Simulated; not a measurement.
**216-atom supercell of rocksalt BaO**

Aim: the perfect cell at several levels of theory (PBEsol, HSE06 and r²SCAN), as the reference that defects and stacks are counted from.

Program: an electronic-structure code, PAW, plane waves. These are calculated values, not measurements.

## 1. The system as built

216 atoms (108 O, 108 Ba); a = 16.471 Å, b = 16.471 Å, c = 16.471 Å, α = 90.00°, β = 90.00°, γ = 90.00°.

Steps to follow: (2) PBEsol cell relaxation at the single k point (½, ½, ½), on 1 × NVIDIA GB300 with 8 threads of Arm Neoverse-V2; (3) HSE06 single point at the Γ point alone, on 1 × NVIDIA GB300 with 8 threads of Arm Neoverse-V2; (4) r²SCAN single point at the Γ point alone, on 1 × NVIDIA GB300 with 8 threads of Arm Neoverse-V2.

## 2. Relaxing cell and atoms with PBEsol

in.yaml reads:

```yaml
crystal:
  lattice:
    - [16.471135, 0.000000, 0.000000]
    - [0.000000, 16.471135, 0.000000]
    - [0.000000, 0.000000, 16.471135]
  atoms:
    - { symbol: O, position: [0.166667, 0.000000, 0.000000] }
    - { symbol: O, position: [0.166667, 0.000000, 0.333333] }
    - { symbol: O, position: [0.166667, 0.000000, 0.666667] }
    - { symbol: O, position: [0.166667, 0.333333, 0.000000] }
    - { symbol: O, position: [0.166667, 0.333333, 0.333333] }
    - { symbol: O, position: [0.166667, 0.333333, 0.666667] }
    - { symbol: O, position: [0.166667, 0.666667, 0.000000] }
    - { symbol: O, position: [0.166667, 0.666667, 0.333333] }
    - { symbol: O, position: [0.166667, 0.666667, 0.666667] }
    - { symbol: O, position: [0.500000, 0.000000, 0.000000] }
    - { symbol: O, position: [0.500000, 0.000000, 0.333333] }
    - { symbol: O, position: [0.500000, 0.000000, 0.666667] }
    - { symbol: O, position: [0.500000, 0.333333, 0.000000] }
    - { symbol: O, position: [0.500000, 0.333333, 0.333333] }
    - { symbol: O, position: [0.500000, 0.333333, 0.666667] }
    - { symbol: O, position: [0.500000, 0.666667, 0.000000] }
    - { symbol: O, position: [0.500000, 0.666667, 0.333333] }
    - { symbol: O, position: [0.500000, 0.666667, 0.666667] }
    - { symbol: O, position: [0.833333, 0.000000, 0.000000] }
    - { symbol: O, position: [0.833333, 0.000000, 0.333333] }
    - { symbol: O, position: [0.833333, 0.000000, 0.666667] }
    - { symbol: O, position: [0.833333, 0.333333, 0.000000] }
    - { symbol: O, position: [0.833333, 0.333333, 0.333333] }
    - { symbol: O, position: [0.833333, 0.333333, 0.666667] }
    - { symbol: O, position: [0.833333, 0.666667, 0.000000] }
    - { symbol: O, position: [0.833333, 0.666667, 0.333333] }
    - { symbol: O, position: [0.833333, 0.666667, 0.666667] }
    - { symbol: O, position: [0.000000, 0.166667, 0.000000] }
    - { symbol: O, position: [0.000000, 0.166667, 0.333333] }
    - { symbol: O, position: [0.000000, 0.166667, 0.666667] }
    - { symbol: O, position: [0.000000, 0.500000, 0.000000] }
    - { symbol: O, position: [0.000000, 0.500000, 0.333333] }
    - { symbol: O, position: [0.000000, 0.500000, 0.666667] }
    - { symbol: O, position: [0.000000, 0.833333, 0.000000] }
    - { symbol: O, position: [0.000000, 0.833333, 0.333333] }
    - { symbol: O, position: [0.000000, 0.833333, 0.666667] }
    - { symbol: O, position: [0.333333, 0.166667, 0.000000] }
    - { symbol: O, position: [0.333333, 0.166667, 0.333333] }
    - { symbol: O, position: [0.333333, 0.166667, 0.666667] }
    - { symbol: O, position: [0.333333, 0.500000, 0.000000] }
    - { symbol: O, position: [0.333333, 0.500000, 0.333333] }
    - { symbol: O, position: [0.333333, 0.500000, 0.666667] }
    - { symbol: O, position: [0.333333, 0.833333, 0.000000] }
    - { symbol: O, position: [0.333333, 0.833333, 0.333333] }
    - { symbol: O, position: [0.333333, 0.833333, 0.666667] }
    - { symbol: O, position: [0.666667, 0.166667, 0.000000] }
    - { symbol: O, position: [0.666667, 0.166667, 0.333333] }
    - { symbol: O, position: [0.666667, 0.166667, 0.666667] }
    - { symbol: O, position: [0.666667, 0.500000, 0.000000] }
    - { symbol: O, position: [0.666667, 0.500000, 0.333333] }
    - { symbol: O, position: [0.666667, 0.500000, 0.666667] }
    - { symbol: O, position: [0.666667, 0.833333, 0.000000] }
    - { symbol: O, position: [0.666667, 0.833333, 0.333333] }
    - { symbol: O, position: [0.666667, 0.833333, 0.666667] }
    - { symbol: O, position: [0.000000, 0.000000, 0.166667] }
    - { symbol: O, position: [0.000000, 0.000000, 0.500000] }
    - { symbol: O, position: [0.000000, 0.000000, 0.833333] }
    - { symbol: O, position: [0.000000, 0.333333, 0.166667] }
    - { symbol: O, position: [0.000000, 0.333333, 0.500000] }
    - { symbol: O, position: [0.000000, 0.333333, 0.833333] }
    - { symbol: O, position: [0.000000, 0.666667, 0.166667] }
    - { symbol: O, position: [0.000000, 0.666667, 0.500000] }
    - { symbol: O, position: [0.000000, 0.666667, 0.833333] }
    - { symbol: O, position: [0.333333, 0.000000, 0.166667] }
    - { symbol: O, position: [0.333333, 0.000000, 0.500000] }
    - { symbol: O, position: [0.333333, 0.000000, 0.833333] }
    - { symbol: O, position: [0.333333, 0.333333, 0.166667] }
    - { symbol: O, position: [0.333333, 0.333333, 0.500000] }
    - { symbol: O, position: [0.333333, 0.333333, 0.833333] }
    - { symbol: O, position: [0.333333, 0.666667, 0.166667] }
    - { symbol: O, position: [0.333333, 0.666667, 0.500000] }
    - { symbol: O, position: [0.333333, 0.666667, 0.833333] }
    - { symbol: O, position: [0.666667, 0.000000, 0.166667] }
    - { symbol: O, position: [0.666667, 0.000000, 0.500000] }
    - { symbol: O, position: [0.666667, 0.000000, 0.833333] }
    - { symbol: O, position: [0.666667, 0.333333, 0.166667] }
    - { symbol: O, position: [0.666667, 0.333333, 0.500000] }
    - { symbol: O, position: [0.666667, 0.333333, 0.833333] }
    - { symbol: O, position: [0.666667, 0.666667, 0.166667] }
    - { symbol: O, position: [0.666667, 0.666667, 0.500000] }
    - { symbol: O, position: [0.666667, 0.666667, 0.833333] }
    - { symbol: O, position: [0.166667, 0.166667, 0.166667] }
    - { symbol: O, position: [0.166667, 0.166667, 0.500000] }
    - { symbol: O, position: [0.166667, 0.166667, 0.833333] }
    - { symbol: O, position: [0.166667, 0.500000, 0.166667] }
    - { symbol: O, position: [0.166667, 0.500000, 0.500000] }
    - { symbol: O, position: [0.166667, 0.500000, 0.833333] }
    - { symbol: O, position: [0.166667, 0.833333, 0.166667] }
    - { symbol: O, position: [0.166667, 0.833333, 0.500000] }
    - { symbol: O, position: [0.166667, 0.833333, 0.833333] }
    - { symbol: O, position: [0.500000, 0.166667, 0.166667] }
    - { symbol: O, position: [0.500000, 0.166667, 0.500000] }
    - { symbol: O, position: [0.500000, 0.166667, 0.833333] }
    - { symbol: O, position: [0.500000, 0.500000, 0.166667] }
    - { symbol: O, position: [0.500000, 0.500000, 0.500000] }
    - { symbol: O, position: [0.500000, 0.500000, 0.833333] }
    - { symbol: O, position: [0.500000, 0.833333, 0.166667] }
    - { symbol: O, position: [0.500000, 0.833333, 0.500000] }
    - { symbol: O, position: [0.500000, 0.833333, 0.833333] }
    - { symbol: O, position: [0.833333, 0.166667, 0.166667] }
    - { symbol: O, position: [0.833333, 0.166667, 0.500000] }
    - { symbol: O, position: [0.833333, 0.166667, 0.833333] }
    - { symbol: O, position: [0.833333, 0.500000, 0.166667] }
    - { symbol: O, position: [0.833333, 0.500000, 0.500000] }
    - { symbol: O, position: [0.833333, 0.500000, 0.833333] }
    - { symbol: O, position: [0.833333, 0.833333, 0.166667] }
    - { symbol: O, position: [0.833333, 0.833333, 0.500000] }
    - { symbol: O, position: [0.833333, 0.833333, 0.833333] }
    - { symbol: Ba, position: [0.000000, 0.000000, 0.000000] }
    - { symbol: Ba, position: [0.000000, 0.000000, 0.333333] }
    - { symbol: Ba, position: [0.000000, 0.000000, 0.666667] }
    - { symbol: Ba, position: [0.000000, 0.333333, 0.000000] }
    - { symbol: Ba, position: [0.000000, 0.333333, 0.333333] }
    - { symbol: Ba, position: [0.000000, 0.333333, 0.666667] }
    - { symbol: Ba, position: [0.000000, 0.666667, 0.000000] }
    - { symbol: Ba, position: [0.000000, 0.666667, 0.333333] }
    - { symbol: Ba, position: [0.000000, 0.666667, 0.666667] }
    - { symbol: Ba, position: [0.333333, 0.000000, 0.000000] }
    - { symbol: Ba, position: [0.333333, 0.000000, 0.333333] }
    - { symbol: Ba, position: [0.333333, 0.000000, 0.666667] }
    - { symbol: Ba, position: [0.333333, 0.333333, 0.000000] }
    - { symbol: Ba, position: [0.333333, 0.333333, 0.333333] }
    - { symbol: Ba, position: [0.333333, 0.333333, 0.666667] }
    - { symbol: Ba, position: [0.333333, 0.666667, 0.000000] }
    - { symbol: Ba, position: [0.333333, 0.666667, 0.333333] }
    - { symbol: Ba, position: [0.333333, 0.666667, 0.666667] }
    - { symbol: Ba, position: [0.666667, 0.000000, 0.000000] }
    - { symbol: Ba, position: [0.666667, 0.000000, 0.333333] }
    - { symbol: Ba, position: [0.666667, 0.000000, 0.666667] }
    - { symbol: Ba, position: [0.666667, 0.333333, 0.000000] }
    - { symbol: Ba, position: [0.666667, 0.333333, 0.333333] }
    - { symbol: Ba, position: [0.666667, 0.333333, 0.666667] }
    - { symbol: Ba, position: [0.666667, 0.666667, 0.000000] }
    - { symbol: Ba, position: [0.666667, 0.666667, 0.333333] }
    - { symbol: Ba, position: [0.666667, 0.666667, 0.666667] }
    - { symbol: Ba, position: [0.166667, 0.166667, 0.000000] }
    - { symbol: Ba, position: [0.166667, 0.166667, 0.333333] }
    - { symbol: Ba, position: [0.166667, 0.166667, 0.666667] }
    - { symbol: Ba, position: [0.166667, 0.500000, 0.000000] }
    - { symbol: Ba, position: [0.166667, 0.500000, 0.333333] }
    - { symbol: Ba, position: [0.166667, 0.500000, 0.666667] }
    - { symbol: Ba, position: [0.166667, 0.833333, 0.000000] }
    - { symbol: Ba, position: [0.166667, 0.833333, 0.333333] }
    - { symbol: Ba, position: [0.166667, 0.833333, 0.666667] }
    - { symbol: Ba, position: [0.500000, 0.166667, 0.000000] }
    - { symbol: Ba, position: [0.500000, 0.166667, 0.333333] }
    - { symbol: Ba, position: [0.500000, 0.166667, 0.666667] }
    - { symbol: Ba, position: [0.500000, 0.500000, 0.000000] }
    - { symbol: Ba, position: [0.500000, 0.500000, 0.333333] }
    - { symbol: Ba, position: [0.500000, 0.500000, 0.666667] }
    - { symbol: Ba, position: [0.500000, 0.833333, 0.000000] }
    - { symbol: Ba, position: [0.500000, 0.833333, 0.333333] }
    - { symbol: Ba, position: [0.500000, 0.833333, 0.666667] }
    - { symbol: Ba, position: [0.833333, 0.166667, 0.000000] }
    - { symbol: Ba, position: [0.833333, 0.166667, 0.333333] }
    - { symbol: Ba, position: [0.833333, 0.166667, 0.666667] }
    - { symbol: Ba, position: [0.833333, 0.500000, 0.000000] }
    - { symbol: Ba, position: [0.833333, 0.500000, 0.333333] }
    - { symbol: Ba, position: [0.833333, 0.500000, 0.666667] }
    - { symbol: Ba, position: [0.833333, 0.833333, 0.000000] }
    - { symbol: Ba, position: [0.833333, 0.833333, 0.333333] }
    - { symbol: Ba, position: [0.833333, 0.833333, 0.666667] }
    - { symbol: Ba, position: [0.166667, 0.000000, 0.166667] }
    - { symbol: Ba, position: [0.166667, 0.000000, 0.500000] }
    - { symbol: Ba, position: [0.166667, 0.000000, 0.833333] }
    - { symbol: Ba, position: [0.166667, 0.333333, 0.166667] }
    - { symbol: Ba, position: [0.166667, 0.333333, 0.500000] }
    - { symbol: Ba, position: [0.166667, 0.333333, 0.833333] }
    - { symbol: Ba, position: [0.166667, 0.666667, 0.166667] }
    - { symbol: Ba, position: [0.166667, 0.666667, 0.500000] }
    - { symbol: Ba, position: [0.166667, 0.666667, 0.833333] }
    - { symbol: Ba, position: [0.500000, 0.000000, 0.166667] }
    - { symbol: Ba, position: [0.500000, 0.000000, 0.500000] }
    - { symbol: Ba, position: [0.500000, 0.000000, 0.833333] }
    - { symbol: Ba, position: [0.500000, 0.333333, 0.166667] }
    - { symbol: Ba, position: [0.500000, 0.333333, 0.500000] }
    - { symbol: Ba, position: [0.500000, 0.333333, 0.833333] }
    - { symbol: Ba, position: [0.500000, 0.666667, 0.166667] }
    - { symbol: Ba, position: [0.500000, 0.666667, 0.500000] }
    - { symbol: Ba, position: [0.500000, 0.666667, 0.833333] }
    - { symbol: Ba, position: [0.833333, 0.000000, 0.166667] }
    - { symbol: Ba, position: [0.833333, 0.000000, 0.500000] }
    - { symbol: Ba, position: [0.833333, 0.000000, 0.833333] }
    - { symbol: Ba, position: [0.833333, 0.333333, 0.166667] }
    - { symbol: Ba, position: [0.833333, 0.333333, 0.500000] }
    - { symbol: Ba, position: [0.833333, 0.333333, 0.833333] }
    - { symbol: Ba, position: [0.833333, 0.666667, 0.166667] }
    - { symbol: Ba, position: [0.833333, 0.666667, 0.500000] }
    - { symbol: Ba, position: [0.833333, 0.666667, 0.833333] }
    - { symbol: Ba, position: [0.000000, 0.166667, 0.166667] }
    - { symbol: Ba, position: [0.000000, 0.166667, 0.500000] }
    - { symbol: Ba, position: [0.000000, 0.166667, 0.833333] }
    - { symbol: Ba, position: [0.000000, 0.500000, 0.166667] }
    - { symbol: Ba, position: [0.000000, 0.500000, 0.500000] }
    - { symbol: Ba, position: [0.000000, 0.500000, 0.833333] }
    - { symbol: Ba, position: [0.000000, 0.833333, 0.166667] }
    - { symbol: Ba, position: [0.000000, 0.833333, 0.500000] }
    - { symbol: Ba, position: [0.000000, 0.833333, 0.833333] }
    - { symbol: Ba, position: [0.333333, 0.166667, 0.166667] }
    - { symbol: Ba, position: [0.333333, 0.166667, 0.500000] }
    - { symbol: Ba, position: [0.333333, 0.166667, 0.833333] }
    - { symbol: Ba, position: [0.333333, 0.500000, 0.166667] }
    - { symbol: Ba, position: [0.333333, 0.500000, 0.500000] }
    - { symbol: Ba, position: [0.333333, 0.500000, 0.833333] }
    - { symbol: Ba, position: [0.333333, 0.833333, 0.166667] }
    - { symbol: Ba, position: [0.333333, 0.833333, 0.500000] }
    - { symbol: Ba, position: [0.333333, 0.833333, 0.833333] }
    - { symbol: Ba, position: [0.666667, 0.166667, 0.166667] }
    - { symbol: Ba, position: [0.666667, 0.166667, 0.500000] }
    - { symbol: Ba, position: [0.666667, 0.166667, 0.833333] }
    - { symbol: Ba, position: [0.666667, 0.500000, 0.166667] }
    - { symbol: Ba, position: [0.666667, 0.500000, 0.500000] }
    - { symbol: Ba, position: [0.666667, 0.500000, 0.833333] }
    - { symbol: Ba, position: [0.666667, 0.833333, 0.166667] }
    - { symbol: Ba, position: [0.666667, 0.833333, 0.500000] }
    - { symbol: Ba, position: [0.666667, 0.833333, 0.833333] }
kpoints:
  mp_grid: { grid: [1, 1, 1], shift: [0.5, 0.5, 0.5] }
hamiltonian:
  xc: pbesol
scf:
  occupations: { method: fermi_dirac, width: 0.01 }
relax:
  f_tol: 0.03
  max_steps: 80
  escape_saddle: false
  adjacent_minimum: "off"
  cell: { fix: [shape] }
output:
  forces: true
  eigenvalues: true
  populations: true
```

Only the run's report was kept, not its log:

```
                           item            value
                    plane waves            87271
                       k points                1
                          bands             1080
                      electrons             1728
SCF iterations of the last step               12
               free energy (eV)     -694018.8093
        E at zero smearing (eV)     -694018.8093
              Fermi energy (eV)            9.908
           largest force (eV/Å)  0.000 on atom 1
                 pressure (GPa)            -0.01
```

Run time: 26 s. Hardware: 1 × NVIDIA GB300 with 8 threads of Arm Neoverse-V2, shared host; peak host memory 3.6 GiB.

The walk (solves on a freshly chosen basis count as rows, and their energies jump a little):

```
accepted step  energy change (eV)  largest force component (eV/Å)  SCF cycles  pressure (GPa)
            1               0.000                           0.000           7           -0.13
            2              -0.017                           0.000           6            0.00
            3              -0.017                           0.000          12           -0.01
```

|  | before | after | change |
| --- | --- | --- | --- |
| a (Å) | 16.471 | 16.463 | -0.05 % |
| b (Å) | 16.471 | 16.463 | -0.05 % |
| c (Å) | 16.471 | 16.463 | -0.05 % |
| volume (Å³/atom) | 20.688 | 20.655 | -0.16 % |

Bonds in the relaxed cell, counted within a distance cut:

```
pair  count  mean (Å)  spread (Å)  least   most
Ba–O    648     2.744       0.000  2.744  2.744
```

At the single k point (½, ½, ½) the filled levels end at 8.392 eV and the empty ones begin at 11.423 eV, a spacing of 3.03 eV.

## 3. HSE06 on the final geometry

in.yaml: that of step 2 with these lines changed.

```diff
@@ -2,5 +2,5 @@
   lattice:
-    - [16.471135, 0.000000, 0.000000]
-    - [0.000000, 16.471135, 0.000000]
-    - [0.000000, 0.000000, 16.471135]
+    - [16.462517, 0.000000, 0.000000]
+    - [0.000000, 16.462517, 0.000000]
+    - [0.000000, 0.000000, 16.462517]
   atoms:
@@ -223,13 +223,7 @@
 kpoints:
-  mp_grid: { grid: [1, 1, 1], shift: [0.5, 0.5, 0.5] }
+  mp_grid: { grid: [1, 1, 1] }
 hamiltonian:
-  xc: pbesol
+  xc: hse06
 scf:
   occupations: { method: fermi_dirac, width: 0.01 }
-relax:
-  f_tol: 0.03
-  max_steps: 80
-  escape_saddle: false
-  adjacent_minimum: "off"
-  cell: { fix: [shape] }
 output:
@@ -238 +232,2 @@
   populations: true
+  eigenstates: { kpoints: [[0, 0, 0]], e_range: [-6.0, 6.0], localisation: true }
```

The log of this run was not kept. Its report gave:

```
                   item            value
            plane waves            87271
               k points                1
                  bands             1080
              electrons             1728
         SCF iterations               16
   outer exchange loops                2
       free energy (eV)     -704602.6277
E at zero smearing (eV)     -704602.6277
      Fermi energy (eV)            9.644
   largest force (eV/Å)  0.000 on atom 1
```

Wall time 14 min (1 × NVIDIA GB300 with 8 threads of Arm Neoverse-V2, shared host); peak host memory 25 GiB.

Top filled level 8.040 eV, lowest empty level 11.247 eV: 3.21 eV apart at the Γ point alone.

The states next to the gap (eigenstates.tsv), from the top filled level:

```
level (eV)  spin  filling  atoms sharing it  main element  its share  largest atom
     -0.14  both     2.00              97.5             O       0.86             –
     -0.14  both     2.00             114.0             O       0.86             –
      0.00  both     2.00             142.6             O       0.86             –
      0.00  both     2.00             142.6             O       0.86             –
      0.00  both     2.00             142.6             O       0.86             –
      3.21  both     0.00             201.5            Ba       0.63             –
      3.21  both     0.00             201.5            Ba       0.63             –
      3.21  both     0.00             201.5            Ba       0.63             –
```

The forces are under 0.005 eV/Å at this level too; no stress was asked, so this says nothing of the cell.

## 4. r²SCAN single point

in.yaml: that of step 3 with these lines changed.

```diff
@@ -225,3 +225,3 @@
 hamiltonian:
-  xc: hse06
+  xc: r2scan
 scf:
```

From the report of the run (the log itself wasn't saved):

```
                   item            value
            plane waves           113081
               k points                1
                  bands             1080
              electrons             1728
         SCF iterations                8
       free energy (eV)     -705881.8332
E at zero smearing (eV)     -705881.8332
      Fermi energy (eV)            9.884
   largest force (eV/Å)  0.000 on atom 1
```

It took 28 s on 1 × NVIDIA GB300 with 8 threads of Arm Neoverse-V2, shared host; peak host memory 10 GiB.

At the Γ point alone the filled levels end at 8.754 eV and the empty ones begin at 11.015 eV, a spacing of 2.26 eV.

The states next to the gap (eigenstates.tsv), from the top filled level:

```
level (eV)  spin  filling  atoms sharing it  main element  its share  largest atom
     -0.14  both     2.00              93.8             O       0.86             –
     -0.14  both     2.00             102.1             O       0.86             –
      0.00  both     2.00             139.6             O       0.87             –
      0.00  both     2.00             139.6             O       0.87             –
      0.00  both     2.00             139.6             O       0.87             –
      2.26  both     0.00             200.4            Ba       0.64             –
      2.26  both     0.00             200.4            Ba       0.64             –
      2.26  both     0.00             200.4            Ba       0.64             –
```

The forces are under 0.005 eV/Å at this level too; no stress was asked, so this says nothing of the cell.

## 5. Summary of results

```
             level          time   k points  top filled to lowest empty (eV)  energy (eV/atom)  pressure (GPa)
PBEsol, relaxation    26 s (GPU)  (½, ½, ½)                             3.03        -3213.0500           -0.01
             HSE06  14 min (GPU)          Γ                             3.21        -3262.0492               -
            r²SCAN    28 s (GPU)          Γ                             2.26        -3267.9714               -
```

| quantity | value |
| --- | --- |
| relaxation | 3 recorded steps, 0.02 eV gained |
| largest shift | 0.00 Å |
| relaxed cell | a = 16.463 Å, b = 16.463 Å, c = 16.463 Å, α = 90.00°, β = 90.00°, γ = 90.00° |

Relaxation gains 0.02 eV and leaves the fractional positions as they were, while the volume changes by -0.2 %. At the same k points, r²SCAN gives a spacing 0.95 eV smaller than the 3.21 eV of HSE06. Rows on different k points differ by sampling as well as by level. Exact exchange costs time: HSE06 ran about 30 times as long as r²SCAN on the same kind of device. With one k point the spacing samples only the states that fold onto it, so it can exceed the gap over the zone.
